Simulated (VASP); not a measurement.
# SrTiO3 in VASP: how settings move the PBE single point

Aim: see what changed inputs do to the PBE single point of SrTiO3 (cubic perovskite), under +1.0 % equal strain in all directions.

Code: VASP 6.6.1. PAW datasets, plane waves. No spin polarisation and no zero-point or thermal motion.

## (1) The cell

The cell comes from an earlier relaxation with r2SCAN in another program.

Space group Pm-3m (No. 221), cubic; a = 3.946 Å in the conventional setting, 12.29 Å³ an atom. Near Sr stand 12 O at 2.79 Å; near Ti stand 6 O at 1.97 Å; near O stand 2 Ti at 1.97 Å and 4 Sr at 2.79 Å.

As a file:

```
CELL_PARAMETERS angstrom
3.94592 0.00000 0.00000
0.00000 3.94592 0.00000
0.00000 0.00000 3.94592
ATOMIC_POSITIONS crystal
Sr 0.00000 0.00000 0.00000
Ti 0.50000 0.50000 0.50000
O 0.50000 0.50000 0.00000
O 0.50000 0.00000 0.50000
O 0.00000 0.50000 0.50000
```

## (2) Baseline

File INCAR:

```
ENCUT = 520.000000
SIGMA = 0.020000
EDIFF = 1.00e-07
GGA = PE
PREC = Accurate
IBRION = -1
ISIF = 2
ISMEAR = -1
NBANDS = 28
NELM = 120
NSW = 0
LASPH = .TRUE.
LCHARG = .FALSE.
LWAVE = .FALSE.
LREAL = .FALSE.
```

File KPOINTS:

```
KPOINTS created by Atomic Simulation Environment
0
Gamma
6 6 6
0 0 0
```

File POSCAR:

```
Sr Ti O
 1.0000000000000000
     3.9459200166000001    0.0000000000000000    0.0000000000000000
     0.0000000000000000    3.9459200166000001    0.0000000000000000
     0.0000000000000000    0.0000000000000000    3.9459200166000001
 Sr  Ti  O
   1   1   3
Cartesian
  0.0000000000000000  0.0000000000000000  0.0000000000000000
  1.9729600083000001  1.9729600083000001  1.9729600083000001
  1.9729600083000001  1.9729600083000001  0.0000000000000000
  1.9729600083000001  0.0000000000000000  1.9729600083000001
  0.0000000000000000  1.9729600083000001  1.9729600083000001
```

A file KPOINTS_OPT adds named points for the levels; it doesn't enter the self-consistent loop.

Potentials: the recommended PBE PAW datasets, 40 valence electrons.

Launch:

```console
mpirun -np 1 vasp_std
```

The closing lines of the self-consistent loop in OSZICAR:

```text
DAV:  16    -0.401031075008E+02   -0.76727E-06   -0.32837E-06  1484   0.128E-02    0.135E-02
DAV:  17    -0.401031071579E+02    0.34290E-06   -0.15641E-06  1320   0.163E-02    0.534E-03
DAV:  18    -0.401031072563E+02   -0.98378E-07   -0.18101E-07  1080   0.294E-03
   1 F= -.40103107E+02 E0= -.40103107E+02  d E =-.953707E-14
```

It took 54 s on 1 MPI rank of Intel Xeon Platinum 8488C, shared host; peak memory 0.21 GiB.

Values of the reference: energy (σ→0) -40.1031 eV, pressure -0.60 GPa, gap on the mesh 1.80 eV.

## (3) Variant 1

INCAR, as its differences from that of step 2:

```diff
@@ -3,3 +3,2 @@
 EDIFF = 1.00e-07
-GGA = PE
 PREC = Accurate
@@ -15 +14,3 @@
 LREAL = .FALSE.
+IVDW = 11
+METAGGA = RTPSS
```

KPOINTS is that of step 2.

POSCAR is that of step 2.

Launch:

```console
mpirun -np 1 vasp_std
```

Standard output, without the iteration lines:

```text
POSCAR found type information on POSCAR SrTiO
 POSCAR found :  3 types and       5 ions
 -----------------------------------------------------------------------------
|                                                                             |
|                                                                             |
|     You enforced a specific xc type in the INCAR file but a different       |
|     I HOPE YOU KNOW WHAT YOU ARE DOING!                                     |
|                                                                             |
 -----------------------------------------------------------------------------

 -----------------------------------------------------------------------------
|                                                                             |
|     EEEEEEE  RRRRRR   RRRRRR   OOOOOOO  RRRRRR      ###     ###     ###     |
|     E        R     R  R     R  O     O  R     R     ###     ###     ###     |
|     E        R     R  R     R  O     O  R     R     ###     ###     ###     |
|     EEEEE    RRRRRR   RRRRRR   O     O  RRRRRR       #       #       #      |
|     E        R   R    R   R    O     O  R   R                               |
|     E        R    R   R    R   O     O  R    R      ###     ###     ###     |
|     EEEEEEE  R     R  R     R  OOOOOOO  R     R     ###     ###     ###     |
|                                                                             |
|     Unsupported xc functional, please specify VDW_S6, VDW_S8, VDW_SR        |
|     and VDW_SR8 in the INCAR file.                                          |
|                                                                             |
|       ---->  I REFUSE TO CONTINUE WITH THIS SICK JOB ... BYE!!! <----       |
|                                                                             |
 -----------------------------------------------------------------------------

1
```

Run time: 0.9 s. Hardware: 1 MPI rank of Intel Xeon Platinum 8488C, shared host.

Changed: IVDW = 11, METAGGA = RTPSS. VASP stops before the first electronic step. Its message: «Unsupported xc functional, please specify VDW_S6, VDW_S8, VDW_SR and VDW_SR8 in the INCAR file. ---->  I REFUSE TO CONTINUE WITH THIS SICK JOB ... BYE!!! <----
» The functional is now revTPSS, on datasets made with PBE.

## (4) Variant 2

File INCAR:

```
ENCUT = 520.000000
EDIFF = 1.00e-07
GGA = PE
PREC = Accurate
IBRION = -1
ISIF = 2
NBANDS = 28
NSW = 0
LASPH = .TRUE.
LCHARG = .FALSE.
LWAVE = .FALSE.
LREAL = .FALSE.
ISMEAR = 2
SIGMA = 0.005
NELM = 51
```

KPOINTS is that of step 2.

POSCAR is that of step 2.

Launch:

```console
mpirun -np 1 vasp_std
```

Standard output, without the iteration lines:

```text
POSCAR found type information on POSCAR SrTiO
 POSCAR found :  3 types and       5 ions
 LDA part: xc-table for (Slater+PW92), standard interpolation
 POSCAR, INCAR and KPOINTS ok, starting setup
 FFT: planning ... GRIDC
 FFT: planning ... GRID_SOFT
 FFT: planning ... GRID
 WAVECAR not read
 entering main loop
```

OSZICAR:

```text
N       E                     dE             d eps       ncg     rms          rms(c)
DAV:   1     0.436064059583E+03    0.43606E+03   -0.21411E+04  1120   0.158E+03
DAV:   2    -0.426808895509E+01   -0.44033E+03   -0.42047E+03  1316   0.442E+02
DAV:   3    -0.483124315039E+02   -0.44044E+02   -0.43720E+02  1512   0.135E+02
DAV:   4    -0.504748663882E+02   -0.21624E+01   -0.21580E+01  1700   0.255E+01
DAV:   5    -0.505319154259E+02   -0.57049E-01   -0.57039E-01  1544   0.340E+00    0.256E+01
DAV:   6    -0.402111585986E+02    0.10321E+02   -0.52589E+01  1568   0.635E+01    0.139E+01
DAV:   7    -0.402138835697E+02   -0.27250E-02   -0.86204E+00  1460   0.219E+01    0.105E+01
DAV:   8    -0.401319765557E+02    0.81907E-01   -0.12969E+00  1380   0.114E+01    0.335E+00
DAV:   9    -0.401204544038E+02    0.11522E-01   -0.28279E-01  1424   0.400E+00    0.133E+00
DAV:  10    -0.401065891982E+02    0.13865E-01   -0.10015E-01  1432   0.254E+00    0.583E-01
DAV:  11    -0.401032689571E+02    0.33202E-02   -0.16627E-02  1752   0.113E+00    0.160E-01
DAV:  12    -0.401031931503E+02    0.75807E-04   -0.11048E-03  1332   0.357E-01    0.149E-01
DAV:  13    -0.401031628377E+02    0.30313E-04   -0.13962E-04  1792   0.115E-01    0.867E-02
DAV:  14    -0.401031127523E+02    0.50085E-04   -0.65733E-04  1260   0.169E-01    0.388E-02
DAV:  15    -0.401031067336E+02    0.60187E-05   -0.91023E-05  1416   0.730E-02    0.137E-02
DAV:  16    -0.401031075009E+02   -0.76731E-06   -0.32837E-06  1484   0.128E-02    0.135E-02
DAV:  17    -0.401031071580E+02    0.34292E-06   -0.15641E-06  1320   0.163E-02    0.534E-03
DAV:  18    -0.401031072562E+02   -0.98214E-07   -0.18101E-07  1080   0.294E-03
   1 F= -.40103107E+02 E0= -.40103107E+02  d E =0.000000E+00
```

OUTCAR, selected sections:

```text
k-points           NKPTS =     20   k-points in BZ     NKDIM =     20   number of bands    NBANDS=     28

   NELECT =      40.0000    total number of electrons

   dimension x,y,z NGX =    30 NGY =   30 NGZ =   30
   dimension x,y,z NGXF=    60 NGYF=   60 NGZF=   60

  energy-cutoff  :      520.00
  volume of cell :       61.44
      direct lattice vectors                 reciprocal lattice vectors
     3.945920017  0.000000000  0.000000000     0.253426323  0.000000000  0.000000000
     0.000000000  3.945920017  0.000000000     0.000000000  0.253426323  0.000000000
     0.000000000  0.000000000  3.945920017     0.000000000  0.000000000  0.253426323

 k-points in reciprocal lattice and weights: KPOINTS created by Atomic Simulation Env
   0.00000000  0.00000000  0.00000000       0.005
   0.16666667  0.00000000  0.00000000       0.028
   0.33333333  0.00000000  0.00000000       0.028
   0.50000000  0.00000000  0.00000000       0.014
   0.16666667  0.16666667  0.00000000       0.056
   0.33333333  0.16666667  0.00000000       0.111
   0.50000000  0.16666667  0.00000000       0.056
   0.33333333  0.33333333  0.00000000       0.056
[... 12 more k-points ...]

 E-fermi :   4.0495

 k-point     1 :       0.0000    0.0000    0.0000
  band No.  band energies     occupation
      1     -52.6810      2.00000
      2     -28.9750      2.00000
      3     -28.9076      2.00000
      4     -28.9076      2.00000
      5     -28.9076      2.00000
      6     -13.4020      2.00000
      7     -12.4459      2.00000
      8     -12.4459      2.00000
      9     -10.9563      2.00000
     10     -10.9563      2.00000
     11     -10.9563      2.00000
     12       1.1152      2.00000
     13       1.1152      2.00000
     14       1.1152      2.00000
     15       2.7944      2.00000
     16       2.7944      2.00000
     17       2.7944      2.00000
     18       3.5406      2.00000
     19       3.5406      2.00000
     20       3.5406      2.00000
     21       5.7091      0.00000
     22       5.7091      0.00000
     23       5.7091      0.00000
     24       7.9984      0.00000
     25       7.9984      0.00000
     26       9.2819      0.00000
     27       9.2819      0.00000
     28       9.8514      0.00000

[... the tables of k-points 2 to 20 left out ...]

  Total       -0.2301298     -0.2301298     -0.2301298      0.0000000      0.0000000      0.0000000
  in kB       -6.0012070     -6.0012070     -6.0012070      0.0000000      0.0000000      0.0000000
  external PRESSURE =      -6.0012070 kB  Pullay stress =       0.0000000 kB

 POSITION                                       TOTAL-FORCE (eV/Angst)
 -----------------------------------------------------------------------------------
      0.00000      0.00000      0.00000         0.000000      0.000000      0.000000
      1.97296      1.97296      1.97296         0.000000      0.000000      0.000000
      1.97296      1.97296      0.00000         0.000000      0.000000      0.000000
      1.97296      0.00000      1.97296         0.000000      0.000000      0.000000
      0.00000      1.97296      1.97296         0.000000      0.000000      0.000000
 -----------------------------------------------------------------------------------
    total drift:                                0.000000      0.000000     -0.000000

  FREE ENERGIE OF THE ION-ELECTRON SYSTEM (eV)
  ---------------------------------------------------
  free  energy   TOTEN  =       -40.1031072562 eV

  energy  without entropy=      -40.1031072562  energy(sigma->0) =      -40.10310726
```

It took 47 s on 1 MPI rank of Intel Xeon Platinum 8488C, shared host; peak memory 0.19 GiB.

Changed: ISMEAR = 2, SIGMA = 0.005, NELM = 51. The run ends normally. Against the reference the energy moves by less than 0.1 meV/atom.

## (5) Variant 3

INCAR, as its differences from that of step 2:

```diff
@@ -11,3 +11,2 @@
 NSW = 0
-LASPH = .TRUE.
 LCHARG = .FALSE.
@@ -15 +14,9 @@
 LREAL = .FALSE.
+AMIX = 0.8
+LDAU = .TRUE.
+LDAUTYPE = 2
+LDAUL = -1 2 -1
+LDAUU = 0 3.0 0
+LDAUJ = 0 0 0
+LMAXMIX = 4
+LASPH = .FALSE.
```

KPOINTS is that of step 2.

POSCAR is that of step 2.

Launch:

```console
mpirun -np 1 vasp_std
```

Printed to the terminal (iteration lines stand in OSZICAR):

```text
POSCAR found type information on POSCAR SrTiO
 POSCAR found :  3 types and       5 ions
 LDA part: xc-table for (Slater+PW92), standard interpolation
 POSCAR, INCAR and KPOINTS ok, starting setup
 FFT: planning ... GRIDC
 FFT: planning ... GRID_SOFT
 FFT: planning ... GRID
 WAVECAR not read
 entering main loop
```

OSZICAR:

```text
N       E                     dE             d eps       ncg     rms          rms(c)
DAV:   1     0.439937515107E+03    0.43994E+03   -0.21382E+04  1120   0.158E+03
DAV:   2    -0.390991671118E+01   -0.44385E+03   -0.42423E+03  1320   0.444E+02
DAV:   3    -0.470344998328E+02   -0.43125E+02   -0.42859E+02  1524   0.135E+02
DAV:   4    -0.491551949827E+02   -0.21207E+01   -0.21162E+01  1712   0.253E+01
DAV:   5    -0.492104844456E+02   -0.55289E-01   -0.55281E-01  1572   0.338E+00    0.260E+01
DAV:   6    -0.769747493809E+02   -0.27764E+02   -0.38831E+02  1516   0.128E+02    0.684E+01
DAV:   7    -0.410443092293E+02    0.35930E+02   -0.29473E+02  1456   0.138E+02    0.150E+01
DAV:   8    -0.399234406564E+02    0.11209E+01   -0.19212E+01  1356   0.296E+01    0.102E+01
DAV:   9    -0.380665335066E+02    0.18569E+01   -0.59479E+00  1600   0.228E+01    0.389E+00
DAV:  10    -0.381107958260E+02   -0.44262E-01   -0.57829E-01  1424   0.448E+00    0.208E+00
DAV:  11    -0.380599430959E+02    0.50853E-01   -0.22753E-01  1308   0.642E+00    0.181E+00
DAV:  12    -0.380599637401E+02   -0.20644E-04   -0.45197E-02  1432   0.125E+00    0.624E-01
DAV:  13    -0.380576066622E+02    0.23571E-02   -0.70013E-03  1396   0.636E-01    0.254E-01
DAV:  14    -0.380575116841E+02    0.94978E-04   -0.54997E-04  1460   0.147E-01    0.109E-01
DAV:  15    -0.380572055951E+02    0.30609E-03   -0.50843E-04  1268   0.272E-01    0.228E-02
DAV:  16    -0.380571960434E+02    0.95517E-05   -0.46454E-05  1672   0.672E-02    0.742E-03
DAV:  17    -0.380571962210E+02   -0.17755E-06   -0.68529E-06  1284   0.259E-02    0.105E-02
DAV:  18    -0.380571954800E+02    0.74101E-06   -0.14500E-06  1396   0.138E-02    0.230E-03
DAV:  19    -0.380571953396E+02    0.14036E-06   -0.25820E-07  1232   0.364E-03    0.811E-04
DAV:  20    -0.380571953315E+02    0.81409E-08   -0.24977E-08   712   0.156E-03
   1 F= -.38057195E+02 E0= -.38057195E+02  d E =-.777802E-12
```

Parts of OUTCAR:

```text
k-points           NKPTS =     20   k-points in BZ     NKDIM =     20   number of bands    NBANDS=     28

   NELECT =      40.0000    total number of electrons

   dimension x,y,z NGX =    30 NGY =   30 NGZ =   30
   dimension x,y,z NGXF=    60 NGYF=   60 NGZF=   60

  energy-cutoff  :      520.00
  volume of cell :       61.44
      direct lattice vectors                 reciprocal lattice vectors
     3.945920017  0.000000000  0.000000000     0.253426323  0.000000000  0.000000000
     0.000000000  3.945920017  0.000000000     0.000000000  0.253426323  0.000000000
     0.000000000  0.000000000  3.945920017     0.000000000  0.000000000  0.253426323

 k-points in reciprocal lattice and weights: KPOINTS created by Atomic Simulation Env
   0.00000000  0.00000000  0.00000000       0.005
   0.16666667  0.00000000  0.00000000       0.028
   0.33333333  0.00000000  0.00000000       0.028
   0.50000000  0.00000000  0.00000000       0.014
   0.16666667  0.16666667  0.00000000       0.056
   0.33333333  0.16666667  0.00000000       0.111
   0.50000000  0.16666667  0.00000000       0.056
   0.33333333  0.33333333  0.00000000       0.056
[... 12 more k-points ...]

 E-fermi :   4.4986

 k-point     1 :       0.0000    0.0000    0.0000
  band No.  band energies     occupation
      1     -53.3684      2.00000
      2     -29.5578      2.00000
      3     -29.5578      2.00000
      4     -29.5578      2.00000
      5     -28.8712      2.00000
      6     -13.3490      2.00000
      7     -12.3447      2.00000
      8     -12.3447      2.00000
      9     -10.8561      2.00000
     10     -10.8561      2.00000
     11     -10.8561      2.00000
     12       1.1275      2.00000
     13       1.1275      2.00000
     14       1.1275      2.00000
     15       2.8860      2.00000
     16       2.8860      2.00000
     17       2.8860      2.00000
     18       3.5968      2.00000
     19       3.5968      2.00000
     20       3.5968      2.00000
     21       6.1841      0.00000
     22       6.1841      0.00000
     23       6.1841      0.00000
     24       8.1227      0.00000
     25       8.1227      0.00000
     26       9.3645      0.00000
     27       9.3645      0.00000
     28       9.9109      0.00000

[... the tables of k-points 2 to 20 left out ...]

  Total        0.7615003      0.7615003      0.7615003     -0.0000000     -0.0000000      0.0000000
  in kB       19.8580143     19.8580143     19.8580143     -0.0000000     -0.0000000      0.0000000
  external PRESSURE =      19.8580143 kB  Pullay stress =       0.0000000 kB

 POSITION                                       TOTAL-FORCE (eV/Angst)
 -----------------------------------------------------------------------------------
      0.00000      0.00000      0.00000         0.000000      0.000000      0.000000
      1.97296      1.97296      1.97296         0.000000      0.000000      0.000000
      1.97296      1.97296      0.00000         0.000000      0.000000      0.000000
      1.97296      0.00000      1.97296         0.000000      0.000000      0.000000
      0.00000      1.97296      1.97296         0.000000      0.000000      0.000000
 -----------------------------------------------------------------------------------
    total drift:                                0.000000      0.000000     -0.000000

  FREE ENERGIE OF THE ION-ELECTRON SYSTEM (eV)
  ---------------------------------------------------
  free  energy   TOTEN  =       -38.0571953315 eV

  energy  without entropy=      -38.0571953315  energy(sigma->0) =      -38.05719533
```

Run time: 47 s. Hardware: 1 MPI rank of Intel Xeon Platinum 8488C, shared host; peak memory 0.19 GiB.

Changed: AMIX = 0.8, LDAU = .TRUE., LDAUTYPE = 2, LDAUL = -1 2 -1, LDAUU = 0 3.0 0, LDAUJ = 0 0 0, LMAXMIX = 4, LASPH = .FALSE.. The run ends normally. Its total energy is on another scale than the reference's; the pressure goes from -0.6 to 2.0 GPa, the gap on the mesh goes from 1.80 to 2.17 eV.

## (6) All runs together

| run | changed | ending | energy change (meV/atom) | pressure (GPa) | gap on the mesh (eV; negative: overlap) | electronic steps | time | usable |
| --- | --- | --- | --- | --- | --- | --- | --- | --- |
| ref. | – | converged | 0 | -0.6 | 1.80 | 18 | 54 s | yes |
| 1 | IVDW = 11, METAGGA = RTPSS | refused | – | – | – | – | 0.9 s | no |
| 2 | ISMEAR = 2, SIGMA = 0.005, NELM = 51 | converged | 0.0 | -0.6 | 1.80 | 18 | 47 s | yes |
| 3 | AMIX = 0.8, LDAU = .TRUE., LDAUTYPE = 2, LDAUL = -1 2 -1, LDAUU = 0 3.0 0, LDAUJ = 0 0 0, LMAXMIX = 4, LASPH = .FALSE. | converged | – | 2.0 | 2.17 | 20 | 47 s | yes |

Of 3 altered inputs, 1 gave no result, 2 gave usable results.
